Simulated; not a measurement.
Method: DFT PBE, scalar-relativistic, plane waves, PAW. Settings: cutoff 420 eV, Γ-centred meshes spaced at most about 0.3 Å⁻¹, and about 0.25 Å⁻¹ or finer for metals (2π included), Gaussian smearing. No spin polarisation.

Each guess is relaxed in cell and atoms at zero pressure, on a coarse mesh first where it starts far from rest and then on a converged one. The steps can't lower the symmetry of the start, but it can rise. Energies are static (0 K, no zero-point motion).

Two unrelaxed guesses for Nb3CdB:

Guess 1.

```
Nb Cd B
1.0
     4.13036    0.00000    0.00000
     0.00000    4.13036    0.00000
     0.00000    0.00000    4.13036
Nb Cd B
3 1 1
Direct
  0.00000 0.00000 0.50000
  0.50000 0.00000 0.00000
  0.00000 0.50000 0.00000
  0.50000 0.50000 0.50000
  0.00000 0.00000 0.00000
```

Guess 2.

```
Nb Cd B
1.0
     4.06539    0.00000    0.00000
     0.00000    4.23160    0.00000
     0.00000    0.00000    4.75522
Nb Cd B
3 1 1
Direct
  0.00000 0.00000 0.00000
  0.00000 0.50000 0.26775
  0.00000 0.50000 0.73225
  0.00000 0.00000 0.50000
  0.50000 0.50000 0.00000
```

Question: Which guess leads to the lower structure, and by how much?

Answer: Guess 1 ends lower, by 0.38 eV/atom. Guess 1: Pm-3m at 14.1 Å³/atom → Pm-3m (antiperovskite type) at 17.1 Å³/atom; Guess 2: Pmmm at 16.4 Å³/atom → Pmmm at 18.0 Å³/atom. Counting Cd or Nb atoms around B (for each partner element, those within 1.25 times its shortest distance or 1.15 times the sum of covalent radii, where it is the nearest in units of that sum or under 1.3; a plus sign parts groups by distance over the sum of covalent radii), the end of guess 1 has B 6 and the end of guess 2 has B 4+4. End of guess 1. Conventional cell: a = 4.403 Å. Nb has 2 B at 2.20 Å, 4 Cd at 3.11 Å and 8 Nb at 3.11 Å; around Cd lie 12 Nb at 3.11 Å; B is surrounded by 6 Nb at 2.20 Å. End of guess 2. Conventional cell: a = 2.998 Å, b = 4.681 Å, c = 6.420 Å. Around Nb on a site of symmetry mmm lie 4 B at 2.78 Å, 6 Nb at 2.84–3.00 Å and 2 Cd at 3.21 Å; around Cd lie 4 Nb at 2.83 Å, 2 Cd at 3.00 Å and 2 Nb at 3.21 Å; around B lie 4 Nb at 2.20 Å and 4 Nb at 2.78 Å; 1 more site not described.

Ends held by symmetry can be saddle points.
